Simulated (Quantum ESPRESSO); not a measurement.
# InAs (F-43m): zone-centre phonons, part 2 of 4

Aim: the zone-centre modes of InAs (F-43m).

Quantum ESPRESSO 7.5; DFT LDA, scalar-relativistic, plane waves, GBRV ultrasoft pseudopotentials.

So far. Step 2 (A probe with smearing): A gap of 0.79 eV opens on this mesh, so the crystal is taken as an insulator; the start stands at -0.13 GPa.

The database entry behind the starting cell differs from later determinations by our own check (about 0.4 % short), so it need not match the best structure at ambient conditions.

## Step 5: Zone-centre response

At q = 0 one unit cell holds all displacements; symmetry groups them into irreducible representations that are solved one by one. The response to a field gives ε∞ and the Born charges, which polar modes need.

Input file ph.in:

```
phonons
&inputph
   prefix = 'x'
   outdir = './tmp'
   fildyn = 'g.dyn'
   tr2_ph = 1.0d-18
   epsil = .true.
/
0.000000000000 0.000000000000 0.000000000000
```

Command:

```
$ OMP_NUM_THREADS=1 mpirun -n 4 ph.x -nk 4 -in ph.in > ph.out
```

The log of the run:

```text
[banners, grids, parts of the stress and lines that vanish by symmetry left out]
[banner, memory and clock lines left out]
Program PHONON v.7.5

     ./tmp/x.save/

     IMPORTANT: XC functional enforced from input :
     Exchange-correlation= PZ
                           (   1   1   0   0   0   0   0)
     Any further DFT definition will be discarded
     Please, verify this is what you really want

     G-vector sticks info

     Reading collected, re-writing distributed wavefunctions in ./tmp/

     Number and degeneracy of irreps per q-point
       N         xq(1)         xq(2)         xq(3)   N irreps
       1   0.000000000   0.000000000   0.000000000       2
        3   3

     Calculation of q =    0.0000000   0.0000000   0.0000000

     phonons

     bravais-lattice index     =            2
     lattice parameter (alat)  =      11.3681  a.u.
     unit-cell volume          =     367.2874 (a.u.)^3
     number of atoms/cell      =            2
     number of atomic types    =            2
     kinetic-energy cut-off    =      50.0000  Ry
     charge density cut-off    =     400.0000  Ry
     convergence threshold     =      1.0E-18
     beta                      =       0.7000
     number of iterations used =            4
     Exchange-correlation= PZ
                           (   1   1   0   0   0   0   0)

     celldm(1)=   11.36812  celldm(2)=    0.00000  celldm(3)=    0.00000
     celldm(4)=    0.00000  celldm(5)=    0.00000  celldm(6)=    0.00000

     crystal axes: (cart. coord. in units of alat)
               a(1) = ( -0.5000  0.0000  0.5000 )
               a(2) = (  0.0000  0.5000  0.5000 )
               a(3) = ( -0.5000  0.5000  0.0000 )

     reciprocal axes: (cart. coord. in units 2 pi/alat)
               b(1) = ( -1.0000 -1.0000  1.0000 )
               b(2) = (  1.0000  1.0000  1.0000 )
               b(3) = ( -1.0000  1.0000 -1.0000 )

     Atoms inside the unit cell:

     Cartesian axes

     site n.  atom      mass           positions (alat units)
        1  In    114.8180   tau(    1) = (    0.00000    0.00000    0.00000  )
        2  As     74.9216   tau(    2) = (   -0.25000    0.25000    0.25000  )

     Computing dynamical matrix for
                    q = (   0.0000000   0.0000000   0.0000000 )

     25 Sym.Ops. (with q -> -q+G )

     G cutoff = 1309.4159  (  49757 G-vectors)     FFT grid: ( 54, 54, 54)
     G cutoff =  654.7080  (  17477 G-vectors)  smooth grid: ( 40, 40, 40)
     number of k points=    60
                       cart. coord. in units 2pi/alat
        k(    1) = (  -0.0625000   0.0625000   0.0625000), wk =   0.0078125
        k(    2) = (  -0.1875000   0.1875000  -0.0625000), wk =   0.0234375
        k(    3) = (  -0.3125000   0.3125000  -0.1875000), wk =   0.0234375
        [... further k-points left out ...]

     PseudoPot. # 1 for In read from file:
     ./pseudo/In.upf
     Pseudo is Ultrasoft + core correction, Zval = 13.0
     Using radial grid of  889 points,  6 beta functions with:
                l(1) =   0
                l(2) =   0
                l(3) =   1
                l(4) =   1
                l(5) =   2
                l(6) =   2
     Q(r) pseudized with  6 coefficients,  rinner =    1.400   1.400   1.400
                                                       1.400   1.400

     PseudoPot. # 2 for As read from file:
     ./pseudo/As.upf
     Pseudo is Ultrasoft + core correction, Zval =  5.0
     Using radial grid of  875 points,  6 beta functions with:
                l(1) =   0
                l(2) =   0
                l(3) =   1
                l(4) =   1
                l(5) =   2
                l(6) =   2
     Q(r) pseudized with  8 coefficients,  rinner =    1.300   1.300   1.300
                                                       1.300   1.300

     Mode symmetry, T_d (-43m)  point group:

     Electric field:
     Dielectric constant
     Born effective charges as d Force / d E

     Atomic displacements:
     There are    2 irreducible representations

     Representation     1      3 modes -  To be done

     Representation     2      3 modes -  To be done

     Alpha used in Ewald sum =   2.8000

     Electric Fields Calculation

      iter #   1   av.it.:   6.1
      thresh= 1.000E-02 alpha_mix =  0.700 |ddv_scf|^2 =  5.479E-08

      iter #   2   av.it.:  14.3
      thresh= 2.341E-05 alpha_mix =  0.700 |ddv_scf|^2 =  2.749E-09

      iter #   3   av.it.:  13.9
      thresh= 5.243E-06 alpha_mix =  0.700 |ddv_scf|^2 =  4.292E-11

      iter #   4   av.it.:  14.2
      thresh= 6.551E-07 alpha_mix =  0.700 |ddv_scf|^2 =  9.093E-13

      iter #   5   av.it.:  13.8
      thresh= 9.536E-08 alpha_mix =  0.700 |ddv_scf|^2 =  2.729E-14

      iter #   6   av.it.:  14.2
      thresh= 1.652E-08 alpha_mix =  0.700 |ddv_scf|^2 =  6.826E-16

      iter #   7   av.it.:  14.4
      thresh= 2.613E-09 alpha_mix =  0.700 |ddv_scf|^2 =  1.939E-17

      iter #   8   av.it.:  14.8
      thresh= 4.404E-10 alpha_mix =  0.700 |ddv_scf|^2 =  8.492E-20

     End of electric fields calculation

          Dielectric constant in cartesian axis

          (      17.596638638      -0.000000000      -0.000000000 )
          (      -0.000000000      17.596638638       0.000000000 )
          (      -0.000000000      -0.000000000      17.596638638 )

          Effective charges (d Force / dE) in cartesian axis without acoustic sum rule applied (asr)

           atom    1  In    Mean Z*:        2.51373
      Ex  (        2.51373       -0.00000       -0.00000 )
      Ey  (       -0.00000        2.51373        0.00000 )
      Ez  (       -0.00000        0.00000        2.51373 )
           atom    2  As    Mean Z*:       -2.52291
      Ex  (       -2.52291        0.00000        0.00000 )
      Ey  (        0.00000       -2.52291       -0.00000 )
      Ez  (        0.00000       -0.00000       -2.52291 )

          Effective charges Sum: Mean:       -0.00917
             -0.00917       -0.00000       -0.00000
             -0.00000       -0.00917        0.00000
             -0.00000        0.00000       -0.00917

          Effective charges (d Force / dE) in cartesian axis with asr applied:
           atom    1  In    Mean Z*:        2.51832
      E*x (        2.51832       -0.00000       -0.00000 )
      E*y (       -0.00000        2.51832        0.00000 )
      E*z (       -0.00000        0.00000        2.51832 )
           atom    2  As    Mean Z*:       -2.51832
      E*x (       -2.51832        0.00000        0.00000 )
      E*y (        0.00000       -2.51832       -0.00000 )
      E*z (        0.00000       -0.00000       -2.51832 )

     Representation #   1 modes #   1   2   3

     Self-consistent Calculation

      iter #   1   av.it.:   5.8
      thresh= 1.000E-02 alpha_mix =  0.700 |ddv_scf|^2 =  1.968E-08

      iter #   2   av.it.:  14.2
      thresh= 1.403E-05 alpha_mix =  0.700 |ddv_scf|^2 =  1.059E-09

      iter #   3   av.it.:  14.3
      thresh= 3.254E-06 alpha_mix =  0.700 |ddv_scf|^2 =  8.372E-11

      iter #   4   av.it.:  14.2
      thresh= 9.150E-07 alpha_mix =  0.700 |ddv_scf|^2 =  5.886E-13

      iter #   5   av.it.:  14.8
      thresh= 7.672E-08 alpha_mix =  0.700 |ddv_scf|^2 =  2.848E-14

      iter #   6   av.it.:  14.5
      thresh= 1.688E-08 alpha_mix =  0.700 |ddv_scf|^2 =  2.813E-16

[...]
End of self-consistent calculation

     Convergence has been achieved

     Representation #   2 modes #   4   5   6

     Self-consistent Calculation

[...]
iter #   2   av.it.:  14.8
      thresh= 9.193E-05 alpha_mix =  0.700 |ddv_scf|^2 =  9.430E-08

      iter #   3   av.it.:  14.3
      thresh= 3.071E-05 alpha_mix =  0.700 |ddv_scf|^2 =  4.169E-11

      iter #   4   av.it.:  14.5
      thresh= 6.457E-07 alpha_mix =  0.700 |ddv_scf|^2 =  7.830E-13

      iter #   5   av.it.:  14.2
      thresh= 8.849E-08 alpha_mix =  0.700 |ddv_scf|^2 =  4.337E-14

      iter #   6   av.it.:  14.0
      thresh= 2.082E-08 alpha_mix =  0.700 |ddv_scf|^2 =  2.681E-16

      iter #   7   av.it.:  14.7
      thresh= 1.637E-09 alpha_mix =  0.700 |ddv_scf|^2 =  6.989E-18

      iter #   8   av.it.:  14.5
      thresh= 2.644E-10 alpha_mix =  0.700 |ddv_scf|^2 =  9.995E-20

     End of self-consistent calculation

     Convergence has been achieved

     Number of q in the star =    1
     List of q in the star:
          1   0.000000000   0.000000000   0.000000000

          Dielectric constant in cartesian axis

          (      17.596638638      -0.000000000      -0.000000000 )
          (      -0.000000000      17.596638638       0.000000000 )
          (      -0.000000000      -0.000000000      17.596638638 )

          Effective charges (d Force / dE) in cartesian axis without acoustic sum rule applied (asr)

           atom    1  In    Mean Z*:        2.51373
      Ex  (        2.51373       -0.00000       -0.00000 )
      Ey  (       -0.00000        2.51373        0.00000 )
      Ez  (       -0.00000        0.00000        2.51373 )
           atom    2  As    Mean Z*:       -2.52291
      Ex  (       -2.52291        0.00000        0.00000 )
      Ey  (        0.00000       -2.52291       -0.00000 )
      Ez  (        0.00000       -0.00000       -2.52291 )

          Effective charges Sum: Mean:       -0.00917
             -0.00917       -0.00000       -0.00000
             -0.00000       -0.00917        0.00000
             -0.00000        0.00000       -0.00917

          Effective charges (d Force / dE) in cartesian axis with asr applied:
           atom    1  In    Mean Z*:        2.51832
      E*x (        2.51832       -0.00000       -0.00000 )
      E*y (       -0.00000        2.51832        0.00000 )
      E*z (       -0.00000        0.00000        2.51832 )
           atom    2  As    Mean Z*:       -2.51832
      E*x (       -2.51832        0.00000        0.00000 )
      E*y (        0.00000       -2.51832       -0.00000 )
      E*z (        0.00000       -0.00000       -2.51832 )

     Diagonalizing the dynamical matrix

     q = (    0.000000000   0.000000000   0.000000000 )

 **************************************************************************
     freq (    1) =      -0.227561 [THz] =      -7.590630 [cm-1]
     freq (    2) =      -0.227561 [THz] =      -7.590630 [cm-1]
     freq (    3) =      -0.227561 [THz] =      -7.590630 [cm-1]
     freq (    4) =       6.525534 [THz] =     217.668393 [cm-1]
     freq (    5) =       6.525534 [THz] =     217.668393 [cm-1]
     freq (    6) =       6.525534 [THz] =     217.668393 [cm-1]
 **************************************************************************

     Mode symmetry, T_d (-43m)  point group:

     freq (   1-   3) =         -7.6  [cm-1]   --> T_2  G_15 P_4   I+R
     freq (   4-   6) =        217.7  [cm-1]   --> T_2  G_15 P_4   I+R
```

Run time: 3.4 min. Hardware: 4 MPI ranks of Arm Neoverse V2, shared host.

This step gave:

| Item | Value |
| --- | --- |
| miss of the charge sum rule | 0.009180 e |
| largest acoustic frequency at the zone centre before the sum rule | -7.59 cm⁻¹ |
| highest optical zone-centre mode (no LO-TO term) | 217.7 cm⁻¹ |
| lowest optical zone-centre mode | 217.7 cm⁻¹ |
| mean high-frequency dielectric constant | 17.60 |
| largest Born charge in size (third of the trace) | 2.523 e |

Born charge (rows field, columns displacement), before the sum rule (e), principal values of the symmetric part by kind of site:

| atom | atoms with these values | low | middle | high | mean |
| --- | --- | --- | --- | --- | --- |
| In1 | 1 | 2.51 | 2.51 | 2.51 | 2.51 |
| As2 | 1 | -2.52 | -2.52 | -2.52 | -2.52 |

In full for In1:

```
2.51 0.00 0.00
0.00 2.51 0.00
0.00 0.00 2.51
```

High-frequency dielectric tensor:

```
17.60  0.00  0.00
 0.00 17.60  0.00
 0.00  0.00 17.60
```

The acoustic modes at Γ come out as far as 7.6 cm⁻¹ from zero, where they should vanish, a small numerical error; the Born charges miss their sum rule by 0.0092 e, which is good.

## Step 6: Modes with the sum rule

A rigid shift of the crystal must cost nothing, but grids and finite bases break this; the acoustic sum rule is imposed before the matrix is diagonalised again. With Born charges the intensities follow, and the static dielectric tensor.

Input file dynmat.in:

```
&input
   fildyn = 'g.dyn'
   asr = 'simple'
   fileig = 'dynmat.eig'
   lperm = .true.
/
```

Command:

```
$ dynmat.x -in dynmat.in > dynmat.out
```

The log of the run:

```text
[banner, memory and clock lines left out]
Program DYNMAT v.7.5

     Reading Dynamical Matrix from file g.dyn
     ...Force constants read
     ...epsilon and Z* read
     A direction for q was not specified:TO-LO splitting will be absent

     Polarizability (A^3 units)
     multiply by 0.153087 for Clausius-Mossotti correction
        71.881929   -0.000000   -0.000000
        -0.000000   71.881929   -0.000000
        -0.000000    0.000000   71.881929

     IR activities are in (D/A)^2/amu units

# mode   [cm-1]    [THz]      IR
    1     -0.00   -0.0000    0.0000
    2     -0.00   -0.0000    0.0000
    3      0.00    0.0000    0.0000
    4    217.80    6.5295    3.2272
    5    217.80    6.5295    3.2272
    6    217.80    6.5295    3.2272

Electronic dielectric permittivity tensor (relative, adimensional)
        17.596639   -0.000000   -0.000000
        -0.000000   17.596639   -0.000000
        -0.000000    0.000000   17.596639

 ... with zone-center polar mode contributions
        20.262639    0.000000    0.000000
         0.000000   20.262639    0.000000
         0.000000    0.000000   20.262639
```

Run time: 0.47 s. Hardware: 1 thread.

Read from the output:

```yaml
highest_optical_zone_centre_mode_no_lo_to_term: 217.8 cm⁻¹
lowest_optical_zone_centre_mode: 217.8 cm⁻¹
mean_static_dielectric_constant: 20.26
```

Unit eigenvectors of the mass-weighted matrix after the sum rule; no LO-TO term. Modes at Γ, with each element's share of the kinetic energy:

| mode | frequency (cm⁻¹) | symmetry | In % | As % |
| --- | --- | --- | --- | --- |
| 1 | 0.0 | acoustic | 61 | 39 |
| 2 | 0.0 | acoustic | 61 | 39 |
| 3 | 0.0 | acoustic | 61 | 39 |
| 4 | 217.8 | T2 | 39 | 61 |
| 5 | 217.8 | T2 | 39 | 61 |
| 6 | 217.8 | T2 | 39 | 61 |

Displacements in mode 4 (217.8 cm⁻¹), the largest set to 1:
```
In1  0.00 -0.65  0.00
As2  0.00  1.00  0.00
```

Degenerate modes summed, no LO-TO term. Lines of the infrared spectrum (strongest = 100):

| position (cm⁻¹) | lines merged | label | IR intensity, relative |
| --- | --- | --- | --- |
| 218 | 3 | T2 | 100 |

Static dielectric tensor (ions relaxed, fixed cell):

```
20.26  0.00  0.00
 0.00 20.26  0.00
 0.00  0.00 20.26
```

The rule moves no optical mode by more than 0.2 cm⁻¹.

## Step 7: Modes along a direction of q (1 0 0)

A longitudinal polar mode sets up a macroscopic field that stiffens it; the term hangs on the direction from which q goes to zero.

Input file dynmat.in:

```
&input
   fildyn = 'g.dyn'
   asr = 'simple'
   fileig = 'dynmat.eig'
   q(1) = 1.0
   q(2) = 0.0
   q(3) = 0.0
/
```

Command:

```
$ dynmat.x -in dynmat.in > dynmat.out
```

The log of the run:

```text
[banner, memory and clock lines left out]
Program DYNMAT v.7.5

     Reading Dynamical Matrix from file g.dyn
     ...Force constants read
     ...epsilon and Z* read

     Polarizability (A^3 units)
     multiply by 0.153087 for Clausius-Mossotti correction
        71.881929   -0.000000   -0.000000
        -0.000000   71.881929   -0.000000
        -0.000000    0.000000   71.881929

     IR activities are in (D/A)^2/amu units

# mode   [cm-1]    [THz]      IR
    1     -0.00   -0.0000    0.0000
    2     -0.00   -0.0000    0.0000
    3      0.00    0.0000    0.0000
    4    217.80    6.5295    3.2272
    5    217.80    6.5295    3.2272
    6    233.72    7.0067    3.2272
```

Run time: 0.47 s. Hardware: 1 thread.

Read from the output:

| Quantity | Value |
| --- | --- |
| highest mode moved by the LO-TO term | 233.7 cm⁻¹ |

Zone-centre frequencies as printed; negative means imaginary. Modes:

| mode | frequency (cm⁻¹) |
| --- | --- |
| 1 | 0 |
| 2 | 0 |
| 3 | 0 |
| 4 | 217.8 |
| 5 | 217.8 |
| 6 | 233.7 |

The field moves one mode, from 218 to 234 cm⁻¹; the others stay.

## Step 8: Ground state, volume × 0.94

Bonds stiffen under compression, so frequencies follow the volume; the atoms are not relaxed anew.

Input file scf.in:

```
&control
   calculation = 'scf'
   prefix = 'x'
   outdir = './tmp'
   pseudo_dir = './pseudo'
   tprnfor = .true.
   tstress = .true.
/
&system
   ibrav = 2
   celldm(1) = 11.13605321
   nat = 2
   ntyp = 2
   ecutwfc = 50.0
   ecutrho = 400.0
   occupations = 'fixed'
   nbnd = 11
/
&electrons
   conv_thr = 1.0d-12
   mixing_beta = 0.7
   electron_maxstep = 100
/
ATOMIC_SPECIES
 In    114.8180  In.upf
 As     74.9216  As.upf
ATOMIC_POSITIONS crystal
 In     0.000000000   0.000000000   0.000000000
 As     0.250000000   0.250000000   0.250000000
K_POINTS automatic
 8 8 8 1 1 1
```

Command:

```
$ OMP_NUM_THREADS=1 mpirun -n 4 pw.x -nk 4 -in scf.in > scf.out
```

The log of the run:

```text
[banners, grids, parts of the stress and lines that vanish by symmetry left out]
[banner, memory and clock lines left out]
Program PWSCF v.7.5

[...]
kinetic-energy cutoff     =      50.0000  Ry
     charge density cutoff     =     400.0000  Ry
     scf convergence threshold =      1.0E-12
[...]
Exchange-correlation= SLA  PZ   NOGX NOGC
                           (   1   1   0   0   0   0   0)
[...]
24 Sym. Ops. (no inversion) found
[...]
number of k points=    60
[...]
End of self-consistent calculation
[...]
highest occupied, lowest unoccupied level (ev):     7.2526    8.0342
!    total energy              =    -172.94709711 Ry
[...]
convergence has been achieved in  11 iterations
[...]
atom    1 type  1   force =     0.00000000   -0.00000000    0.00000000
     atom    2 type  2   force =     0.00000000    0.00000000    0.00000000
     Total force =     0.000000     Total SCF correction =     0.000000
[...]
total   stress  (Ry/bohr**3)                   (kbar)     P=       48.27
[...]
XML data file, charge density, pseudopotentials, collected wavefunctions
```

Elapsed: 9.6 s, on 4 MPI ranks.

Read from the output:

* volume per atom: 25.58 Å³
* pressure: 4.827 GPa
* gap on the k-mesh: 0.7816 eV

(Part 2 of 4 ends here.)

[Host names and launcher messages were left out of these logs when they were recorded.]

[Logs are printed without paths, hosts, clocks, repeated set-up lines and the standing remarks that a program may print on its own settings, such as how far it seeks lower states.]

[Hosts, paths, dates, database ids (printed as entryN), source tags and the programs' standing remarks are cut or masked in the printed files.]
